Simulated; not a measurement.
Theory: DFT PBE, scalar-relativistic, plane waves, PAW. Settings: cutoff 420 eV, Γ-centred meshes spaced at most about 0.3 Å⁻¹, and about 0.25 Å⁻¹ or finer for metals (2π included), Gaussian smearing. No spin polarisation.

All energies are static (0 K, no zero-point motion).

Two forms of TiW3N4 were relaxed alike.

A.

```yaml
crystal:
  lattice:
    - [5.74959, 0.00000, 0.00000]
    - [-2.87479, 4.97929, 0.00000]
    - [0.00000, 0.00000, 2.83270]
  atoms:
    - { symbol: Ti, position: [0.00000, 0.00000, 0.50000] }
    - { symbol: W, position: [0.99813, 0.49907, 0.50000] }
    - { symbol: W, position: [0.50093, 0.00187, 0.50000] }
    - { symbol: W, position: [0.50093, 0.49907, 0.50000] }
    - { symbol: N, position: [0.83350, 0.66699, 0.00000] }
    - { symbol: N, position: [0.83350, 0.16650, 0.00000] }
    - { symbol: N, position: [0.33333, 0.66667, 0.00000] }
    - { symbol: N, position: [0.33301, 0.16650, 0.00000] }
```

B.

```yaml
crystal:
  lattice:
    - [4.32348, 0.00000, 0.00000]
    - [0.00000, 4.32348, 0.00000]
    - [0.00000, 0.00000, 4.32348]
  atoms:
    - { symbol: Ti, position: [0.50000, 0.50000, 0.50000] }
    - { symbol: W, position: [0.00000, 0.00000, 0.50000] }
    - { symbol: W, position: [0.50000, 0.00000, 0.00000] }
    - { symbol: W, position: [0.00000, 0.50000, 0.00000] }
    - { symbol: N, position: [0.50000, 0.50000, 0.00000] }
    - { symbol: N, position: [0.00000, 0.50000, 0.50000] }
    - { symbol: N, position: [0.50000, 0.00000, 0.50000] }
    - { symbol: N, position: [0.00000, 0.00000, 0.00000] }
```

**Question.** Which would you expect to be lower, and how large is the difference?

**Answer.** A is lower, by 0.34 eV/atom. A has Ti and W ordered on tungsten carbide sites, space group P-6m2 (No. 187), 10.1 Å³/atom and no gap on its mesh; B has Ti and W ordered on rock salt sites, space group Pm-3m (No. 221), 10.1 Å³/atom and no gap. Counting N atoms around Ti and W (those within 1.25 times the shortest such distance or 1.15 times the sum of covalent radii), A and B both have Ti 6, W 6. Both come from invented guesses.

Spin–orbit coupling, which can matter for W, is left out. Cells relaxed within their symmetry can be saddle points.
